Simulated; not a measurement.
The calculation used DFT PBE, scalar-relativistic, plane waves, PAW. Settings: cutoff 420 eV, Γ-centred meshes spaced at most about 0.3 Å⁻¹, and about 0.25 Å⁻¹ or finer for metals (2π included), Gaussian smearing. No spin polarisation.

Temperature and zero-point effects are left out.

Problem. Which of these relaxed structures of Tl₃ReTe₄ is the lowest in energy?
A.

```
CELL_PARAMETERS angstrom
7.09836 0.00000 0.00000
0.00000 7.09836 0.00000
0.00000 0.00000 7.09836
ATOMIC_POSITIONS crystal
Tl 0.00000 0.50000 0.50000
Tl 0.50000 0.00000 0.50000
Tl 0.50000 0.50000 0.00000
Re 0.00000 0.00000 0.00000
Te 0.79332 0.79332 0.79332
Te 0.20668 0.20668 0.79332
Te 0.20668 0.79332 0.20668
Te 0.79332 0.20668 0.20668
```

B.

```
CELL_PARAMETERS angstrom
3.38049 0.00000 0.00000
0.00000 9.00367 0.00000
0.00000 0.00000 8.61976
ATOMIC_POSITIONS crystal
Tl 0.00000 0.00000 0.26094
Tl 0.00000 0.50000 0.70860
Tl 0.50000 0.50000 0.31492
Re 0.50000 0.00000 0.78674
Te 0.00000 0.18936 0.92718
Te 0.50000 0.19948 0.53722
Te 0.00000 0.81064 0.92718
Te 0.50000 0.80052 0.53722
```

Solution. B. The other, A, lies 56 meV/atom higher. Forms: B Pmm2; A P-43m. Counting Te atoms around Re and Tl (those within 1.25 times the shortest such distance or 1.15 times the sum of covalent radii; the shortest distance is added where it is long for a bond; a slash parts the counts of unlike sites): B has Tl 2/6 from 3.3 Å/6 from 3.4 Å, Re 6; A has Tl 4, Re 4. Both come from invented guesses. The lowest form computed isn't among them: it has space group I-43m (No. 217), 36.1 Å³/atom and lies 41 meV/atom below the best shown. Even the lowest of the cells shown lies +0.03 eV/atom against the elements.

These runs have no spin–orbit coupling, which can matter for Re, Te and Tl. Cells relaxed within their symmetry can be saddle points. Some types were kept out of the candidates beforehand, so the set may lack a known form.
